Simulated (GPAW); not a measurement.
Crystal: GaF.

```
CELL_PARAMETERS angstrom
0.00000 2.57696 2.57696
2.57696 0.00000 2.57696
2.57696 2.57696 0.00000
ATOMIC_POSITIONS crystal
Ga 0.25000 0.25000 0.25000
F 0.00000 0.00000 0.00000
```

The cell was built by a generator and needn't be a form met in nature.

* Program: GPAW 26.7.0
* Task: relaxation of cell and atoms
* Functional: RPBE
* Dispersion: D3(BJ)
* Potentials or basis: the program's PAW data sets (release 1.2.1) made for this functional
* Cutoff: 800 eV
* Basis: pw
* k mesh: 9 × 9 × 9
* Occupations: fermi-dirac, width 0.05 eV
* Spin: no spin polarisation

At the start: pressure 8.2 GPa; volume 17.11 Å³/atom.

Problem. How do energy, volume and symmetry change on relaxing?

Solution. Over 9 steps the energy falls by 320.8 meV/atom and the volume is 24.19 Å³/atom (+41.3 %); space group F-43m (No. 216, to 0.05 Å).

Step by step:
```csv
step,energy change (eV),largest force (eV/Å),pressure (GPa),volume (Å³)
1,0.0000,0.0000,8.22,34.23
2,-0.0350,0.0000,7.14,34.88
3,-0.4015,0.0000,10.63,40.32
4,-0.4740,0.0000,-6.03,54.43
5,-0.6344,0.0000,2.73,47.79
6,-0.6303,0.0000,-3.85,49.59
7,-0.6419,0.0000,-0.57,48.51
8,-0.6414,0.0000,0.18,48.33
9,-0.6416,0.0000,0.00,48.38
```

Final structure:
```
CELL_PARAMETERS angstrom
0.00000 2.89204 2.89204
2.89204 0.00000 2.89204
2.89204 2.89204 0.00000
ATOMIC_POSITIONS crystal
Ga 0.25000 0.25000 0.25000
F 0.00000 0.00000 0.00000
```

Caveat: the data sets keep Ga 3d, Li 1s and Be 1s frozen, and some such compounds lay over 1.5 % in volume off other programs; the real-space grid changes only in steps as the cell moves; the volume moved by over 15 % at a fixed basis, so the end points are rough.

Time and hardware: the RPBE+D3(BJ) cell relaxation behind this (2 atoms in its input) took 2.4 min on one thread of Arm Neoverse V2. The host was shared with other jobs, which can slow a run.
